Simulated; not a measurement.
Competing defect configurations in rocksalt MgO, charge +1

Calculated with an electronic-structure code (density functional theory, PAW, plane waves); no spin–orbit coupling unless a column names it. Supercell O32Mg32C, charge +1, a = 8.429 Å, b = 8.429 Å, c = 8.429 Å, α = 90.00°, β = 90.00°, γ = 90.00°, the single k point (¼, ¼, ¼) without its symmetry partners. All starts hold the same atoms, so total energies compare directly. Each was relaxed with PBEsol in a fixed cell; other functionals are single points on PBEsol atoms.

Starts (places in fractions of the cell):
- start 1: C started midway between two neighbours at (0.375, 0.500, 0.500)
- start 2: C started in the widest void at (0.375, 0.375, 0.375)
- start 3: an added C started as a split pair with an O atom at (0.250, 0.500, 0.500)
- start 4: an added C started as a split pair with a Mg atom at (0.500, 0.500, 0.500)
- start 5: C started at a second open point at (0.125, 0.375, 0.375)
- start 6: C started on a Mg site and Mg started in the widest void, 1.82 Å apart on the ideal sites at (0.500, 0.500, 0.500; 0.375, 0.375, 0.375)
- start 7: C started on an O site and O started in the widest void, 1.82 Å apart on the ideal sites at (0.250, 0.500, 0.500; 0.125, 0.375, 0.375)

Problem. Which start is likely to end lowest, and by about how much?

Solution. PBEsol: start 1, start 2, start 3, start 4 (one structure), by 0.01 eV over the next; HSE06: start 5, start 6 (one structure), by 0.01 eV over the next.

| start | PBEsol energy above the lowest (eV) | HSE06 energy above the lowest (eV) | moment (μB; PBEsol, HSE06) | nearest atoms at the end (Å) |
| --- | --- | --- | --- | --- |
| start 1 | 0.00 | 0.02 | 1.0; 1.0 | O 1.22, Mg 2.04, Mg 2.04, Mg 2.23 |
| start 2 | 0.00 | 0.01 | 1.0; 1.0 | O 1.22, Mg 2.04, Mg 2.04, Mg 2.23 |
| start 3 | 0.00 | 0.02 | 1.0; 1.0 | O 1.22, Mg 2.04, Mg 2.04, Mg 2.23 |
| start 4 | 0.00 | 0.02 | 1.0; 1.0 | O 1.22, Mg 2.04, Mg 2.04, Mg 2.23 |
| start 5 | 0.02 | 0.00 | 1.0; 1.0 | O 1.22, Mg 2.02, Mg 2.03, Mg 2.27 |
| start 6 | 0.02 | 0.00 | 1.0; 1.0 | O 1.22, Mg 2.02, Mg 2.02, Mg 2.28 |
| start 7 | 0.01 | 0.06 | 1.0; 1.0 | O 1.22, Mg 2.02, Mg 2.14, Mg 2.14 |

The functionals order the lowest ends differently, within small differences. The two lowest structures lie within 0.01 eV by HSE06, inside the errors of such a cell. In start 2, start 4, start 5, start 6 an atom moved over 1.2 Å, so the end is another structure than the start's name says.

Nearest atoms count from the first placed atom, else from the first vacant site. Each end is a point of small forces, not tested as a minimum, and a lower structure may exist that no start reached.

Wall-clock times with 65 atoms in the input: PBEsol relaxation (7 runs), 12 to 29 s each; HSE06 single point (7 runs), 32 to 35 s each. They ran on one NVIDIA GB300 GPU, with 8 threads of Arm Neoverse V2. Launch command: `dft run in.yaml --threads 8 --pin off --max-ram 118750MiB --runs-dir r --events-out ev --progress --plain --backend cuda --devices 0,`. The times give a sense of scale, and aren't a controlled comparison. The hosts were shared, and the program was a development build.
